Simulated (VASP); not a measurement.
# Bi (Im-3m) in VASP: electric field gradients with PBE

Aim: the electric field gradients of Bi with PBE.

Program: VASP 6.6.1. These are calculated values, not measurements. Logs are shortened: lines on timing, memory, paths and dates and some standing lists are left out, and cuts for length are marked.

## 1. The undisturbed crystal

Symmetry: Im-3m, No. 229, cubic system. The conventional cell has a = 3.986 Å, b = 3.986 Å, c = 3.986 Å, α = 90.00°, β = 90.00°, γ = 90.00°. Bi (site symmetry m-3m) has 8 Bi at 3.45 Å as nearest neighbours.

This isn't the form of Bi at room conditions, which is rhombohedral.

## 2. Electric field gradients, PBE (volume scaled by 0.96, crystal datasets)

The input, INCAR:

```
  PREC = Accurate
  ENCUT = 520
  EDIFF = 1E-8
  ISMEAR = -1
  SIGMA = 0.08
  LREAL = F
  LASPH = T
  NELM = 80
  ALGO = Normal
  ISIF = 2
  LWAVE = F
  LCHARG = F
  GGA = PE
  LEFG = T
  NBANDS = 14
```

The input, KPOINTS:

```
Automatic mesh
0
Gamma
  13 13 13
```

The input, POSCAR:

```
Bi
1.0
   -1.9660165342      1.9660165342      1.9660165342
    1.9660165342     -1.9660165342      1.9660165342
    1.9660165342      1.9660165342     -1.9660165342
Bi
1
Direct
    0.0000000000      0.0000000000      0.0000000000
```

Potentials or basis: VASP PAW PBE potentials, release 64 (Bi_d).

Command:

```bash
cat potpaw_PBE.64/Bi_d/POTCAR > POTCAR
mpirun -np 1 vasp_std > vasp.out
```

OUTCAR:

```text
PREC = Accurate
   ENCUT = 520
   EDIFF = 1E-8
   ISMEAR = -1
   LREAL = F
   LASPH = T
   NELM = 80
   ISIF = 2
   GGA = PE

 ion  position               nearest neighbor table
   1  0.000  0.000  0.000-

  LATTYP: Found a body centered cubic cell.
 ALAT       =     3.9320330684

  Lattice vectors:

 A1 = (  -1.9660165342,   1.9660165342,   1.9660165342)
 A2 = (   1.9660165342,  -1.9660165342,   1.9660165342)
 A3 = (   1.9660165342,   1.9660165342,  -1.9660165342)

Analysis of symmetry for initial positions (statically):
=====================================================================
 Subroutine PRICEL returns:
 Original cell was already a primitive cell.

 Routine SETGRP: Setting up the symmetry group for a
 body centered cubic supercell.

 Subroutine GETGRP returns: Found 48 space group operations
 (whereof 48 operations were pure point group operations)
 out of a pool of 48 trial point group operations.

The static configuration has the point symmetry O_h .

Analysis of symmetry for dynamics (positions and initial velocities):
=====================================================================
 Subroutine PRICEL returns:
 Original cell was already a primitive cell.

 Routine SETGRP: Setting up the symmetry group for a
 body centered cubic supercell.

 Subroutine GETGRP returns: Found 48 space group operations
 (whereof 48 operations were pure point group operations)
 out of a pool of 48 trial point group operations.

The dynamic configuration has the point symmetry O_h .

 Subroutine INISYM returns: Found 48 space group operations
 (whereof 48 operations are pure point group operations),
 and found     1 'primitive' translations

----------------------------------------------------------------------------------------

                                     Primitive cell

  volume of cell :      30.3964

  direct lattice vectors                    reciprocal lattice vectors
    -1.966016534  1.966016534  1.966016534     0.000000000  0.254321361  0.254321361
     1.966016534 -1.966016534  1.966016534     0.254321361  0.000000000  0.254321361
     1.966016534  1.966016534 -1.966016534     0.254321361  0.254321361  0.000000000

  length of vectors
     3.405240526  3.405240526  3.405240526     0.359664717  0.359664717  0.359664717

  position of ions in fractional coordinates (direct lattice)
     0.000000000  0.000000000  0.000000000

  ion indices of the primitive-cell ions
   primitive index   ion index
                 1           1

----------------------------------------------------------------------------------------

 KPOINTS: Automatic mesh

Automatic generation of k-mesh.
 Grid dimensions read from file:
 generate k-points for:   13   13   13

 Generating k-lattice:

  Cartesian coordinates                     Fractional coordinates (reciprocal lattice)
     0.000000000  0.019563182  0.019563182     0.076923077  0.000000000  0.000000000
     0.019563182  0.000000000  0.019563182     0.000000000  0.076923077  0.000000000
     0.019563182  0.019563182  0.000000000     0.000000000  0.000000000  0.076923077

  Length of vectors
     0.027666517  0.027666517  0.027666517

  Shift w.r.t. Gamma in fractional coordinates (k-lattice)
     0.000000000  0.000000000  0.000000000

 Subroutine IBZKPT returns following result:
 ===========================================

 Found     84 irreducible k-points:

 Following reciprocal coordinates:
            Coordinates               Weight
  0.000000  0.000000  0.000000      1.000000
  0.076923  0.000000  0.000000     12.000000
  0.153846  0.000000  0.000000     12.000000
  0.230769  0.000000  0.000000     12.000000
  0.307692  0.000000  0.000000     12.000000
  0.384615  0.000000  0.000000     12.000000
[... 16 lines left out ...]
  0.153846  0.076923  0.076923     24.000000
  0.230769  0.076923  0.076923     24.000000
 [... further k-points ...]
   k-points           NKPTS =     84   k-points in BZ     NKDIM =     84   number of bands    NBANDS=     14
   number of dos      NEDOS =    301   number of ions     NIONS =      1
   total plane-waves  NPLWV =  21952
   dimension x,y,z NGX =    28 NGY =   28 NGZ =   28
   dimension x,y,z NGXF=    56 NGYF=   56 NGZF=   56
   ions per type =               1
   NGX,Y,Z   is equivalent  to a cutoff of  13.67, 13.67, 13.67 a.u.
   NGXF,Y,Z  is equivalent  to a cutoff of  27.34, 27.34, 27.34 a.u.
 SYSTEM =  unknown system
   PREC   = accura    normal or accurate (medium, high low for compatibility)
   ISTART =      0    job   : 0-new  1-cont  2-samecut
   ICHARG =      2    charge: 1-file 2-atom 10-const
   ISPIN  =      1    spin polarized calculation?
   LNONCOLLINEAR =      F non collinear calculations
   LSORBIT =      F    spin-orbit coupling
   LASPH  =      T    aspherical Exc in radial PAW
   ENCUT  =  520.0 eV  38.22 Ry    6.18 a.u.   6.33  6.33  6.33*2*pi/ulx,y,z
   NELM   =     80;   NELMIN=  2; NELMDL= -5     # of ELM steps
   EDIFF  = 0.1E-07   stopping-criterion for ELM
   LREAL  =      F    real-space projection
   EDIFFG = 0.1E-06   stopping-criterion for IOM
   NSW    =      0    number of steps for IOM
   IBRION =     -1    ionic relax: 0-MD 1-quasi-New 2-CG
   NFREE  =      0    steps in history (QN), initial steepest desc. (CG)
   ISIF   =      2    stress and relaxation
   ISYM   =      2    0-nonsym 1-usesym 2-fastsym
   POTIM  = 0.5000    time-step for ionic-motion
   TEBEG  =    0.0;   TEEND  =   0.0 temperature during run
   PSTRESS=    0.0 pullay stress
   NELECT =      15.0000    total number of electrons
   NUPDOWN=      -1.0000    fix difference up-down
   EMIN   =  10.00;   EMAX   =-10.00  energy-range for DOS
   EFERMI =   0.00;   METHOD = LEGACY
   ISMEAR =    -1;   SIGMA  =   0.08  broadening in eV -4-tet -1-fermi 0-gaus
   EFERMI_NEDOS =   21; number of points for ismear=-14 and -15
   IALGO  =     38    algorithm
   IMIX   =      4    mixing-type and parameters
     AMIX     =   0.40;   BMIX     =  1.00
     AMIX_MAG =   1.60;   BMIX_MAG =  1.00
  volume/ion in A,a.u.               =      30.40       205.12
  Fermi-wavevector in a.u.,A,eV,Ry     =   1.293694  2.444726 22.771296  1.673643
  Thomas-Fermi vector in A             =   2.425323
   LORBIT       =      0    0 simple, 1 ext, 2 COOP (PROOUT), +10 PAW based schemes
   GGA     = PE    functional components
   LHFCALC =     F    Hartree Fock is set to
   AEXX    =    0.0000 exact exchange contribution
   IVDW    =     0    specifies the selected vdW correction
   LEPSILON=     F    determine dielectric tensor
   LRPA    =     F    only Hartree local field effects (RPA)
 non-spin polarized calculation
  energy-cutoff  :      520.00
  volume of cell :       30.40
 maximum number of plane-waves:       836
 NGX is ok and might be reduce to    28
   NGX = 13   NGY = 13   NGZ = 13

 number of electron      14.9999995 magnetization

 Free energy of the ion-electron system (eV)
  ---------------------------------------------------
  ext. energy  EPLUGINS =         0.00000000
  ---------------------------------------------------
  free energy    TOTEN  =        -3.75654520 eV

  energy without entropy =       -3.74184056  energy(sigma->0) =       -3.74919288

 E-fermi :   8.1776     XC(G=0): -10.4046

 val. band max:        8.0635326570   @ k =  -0.2308   0.2308   0.1538
 cond. band min:       8.1935227763   @ k =  -0.3077   0.3846   0.1538
 fundamental gap:      0.1299901193
 Fermi energy:         8.1776380977

 k-point     1 :       0.0000    0.0000    0.0000
  band No.  band energies     occupation
      1     -14.8381      2.00000
      2     -14.8381      2.00000
      3     -14.8381      2.00000
      4     -14.6990      2.00000
      5     -14.6990      2.00000
      6      -5.4689      2.00000
      7      13.5086      0.00000
      8      13.5086      0.00000
      9      13.5086      0.00000
     10      17.6522      0.00000
     11      18.6963      0.00000
     12      18.6963      0.00000
     13      18.6963      0.00000
     14      20.0470      0.00000

 k-point     2 :       0.0769    0.0000    0.0000
  band No.  band energies     occupation
      1     -14.8406      2.00000
      2     -14.8339      2.00000
      3     -14.8254      2.00000
      4     -14.7019      2.00000
      5     -14.6996      2.00000
      6      -5.3578      2.00000
      7      12.3571      0.00000
      8      13.1618      0.00000
      9      13.4034      0.00000
     10      17.6308      0.00000
     11      18.1634      0.00000
     12      18.5332      0.00000
     13      18.5955      0.00000
     14      20.5294      0.00000

 k-point     3 :       0.1538    0.0000    0.0000
  band No.  band energies     occupation
      1     -14.8475      2.00000
      2     -14.8233      2.00000
      3     -14.7899      2.00000
      4     -14.7092      2.00000
      5     -14.7009      2.00000
      6      -5.0273      2.00000
      7      10.2237      0.00000
      8      12.3687      0.00000
      9      13.1051      0.00000
     10      16.4643      0.00000
     11      17.4176      0.00000
     12      18.4379      0.00000
     13      19.7230      0.00000
     14      21.7235      0.00000
[... 324 lines left out ...]
 k-point    23 :       0.1538    0.0769    0.0769
  band No.  band energies     occupation
      1     -14.8485      2.00000
      2     -14.8269      2.00000
      3     -14.7201      2.00000
      4     -14.7122      2.00000
      5     -14.7058      2.00000
      6      -4.2824      2.00000
      7       7.6320      1.99782
      8      10.6871      0.00000
      9      11.4474      0.00000
     10      17.2373      0.00000
     11      17.7468      0.00000
     12      19.4580      0.00000
     13      20.0323      0.00000
     14      21.4877      0.00000

 k-point    24 :       0.2308    0.0769    0.0769
  band No.  band energies     occupation
      1     -14.8578      2.00000
      2     -14.8130      2.00000
      3     -14.7162      2.00000
      4     -14.7059      2.00000
      5     -14.6791      2.00000
      6      -3.5913      2.00000
      7       5.9079      2.00000
      8       9.6095      0.00000
      9      10.9262      0.00000
     10      16.7471      0.00000
     11      17.8174      0.00000
     12      19.7150      0.00000
     13      20.9332      0.00000
     14      22.9892      0.00000

 [... further k-points ...]

------------------------ aborting loop because EDIFF is reached ----------------------------------------

  FORCE on cell =-STRESS in cart. coord.  units (eV):
  Direction    XX          YY          ZZ          XY          YZ          ZX
  --------------------------------------------------------------------------------------
  -------------------------------------------------------------------------------------
  Total        0.4435774      0.4435774      0.4435774      0.0000000     -0.0000000      0.0000000
  in kB       23.3807527     23.3807527     23.3807527      0.0000000     -0.0000000      0.0000000
  external PRESSURE =      23.3807527 kB  Pullay stress =       0.0000000 kB

 VOLUME and BASIS-vectors are now :
 -----------------------------------------------------------------------------
  energy-cutoff  :      520.00
  volume of cell :       30.40
      direct lattice vectors                 reciprocal lattice vectors
    -1.966016534  1.966016534  1.966016534     0.000000000  0.254321361  0.254321361
     1.966016534 -1.966016534  1.966016534     0.254321361  0.000000000  0.254321361
     1.966016534  1.966016534 -1.966016534     0.254321361  0.254321361  0.000000000

 POSITION                                       TOTAL-FORCE (eV/Angst)
 -----------------------------------------------------------------------------------
      0.00000      0.00000      0.00000         0.000000      0.000000     -0.000000
 -----------------------------------------------------------------------------------
    total drift:                               -0.000000     -0.000000     -0.000000

  FREE ENERGIE OF THE ION-ELECTRON SYSTEM (eV)
  ---------------------------------------------------
  free  energy   TOTEN  =        -3.7565452045 eV

  energy  without entropy=       -3.7418405607  energy(sigma->0) =       -3.74919288

 Electric field gradients (V/A^2)
---------------------------------------------------------------------
 ion       V_xx      V_yy      V_zz      V_xy      V_xz      V_yz
---------------------------------------------------------------------
   1      -0.000    -0.000    -0.000     0.000     0.000     0.000
---------------------------------------------------------------------

 Electric field gradients after diagonalization (V/A^2)
 (convention: |V_zz| > |V_xx| > |V_yy|)
----------------------------------------------------------------------
 ion       V_xx      V_yy      V_zz     asymmetry (V_yy - V_xx)/ V_zz
----------------------------------------------------------------------
   1      -0.000    -0.000     0.000       0.000
----------------------------------------------------------------------

           NMR quadrupolar parameters

 Cq : quadrupolar parameter    Cq=e*Q*V_zz/h
 eta: asymmetry parameters     (V_yy - V_xx)/ V_zz
 Q  : nuclear electric quadrupole moment in mb (millibarn)
----------------------------------------------------------------------
 ion       Cq(MHz)       eta       Q (mb)
----------------------------------------------------------------------
   1       0.000       0.000       1.000
----------------------------------------------------------------------
```

Run time: 18 s. Hardware: 1 thread of Intel Xeon 6975P-C (Granite Rapids), shared host; peak memory 0.17 GiB.

What came out:

* Free energy: -3.7565 eV
* Pressure: 2.3 GPa
* Band gap on the k mesh: none (metal or under the smearing width)

Electric field gradients, principal values (V/Å²):
| atom | Vxx | Vyy | Vzz |
| --- | --- | --- | --- |
| 1 Bi | 0.000 | 0.000 | 0.000 |

Caveat: spin-orbit coupling is left out, which moves the levels of the heavy elements.
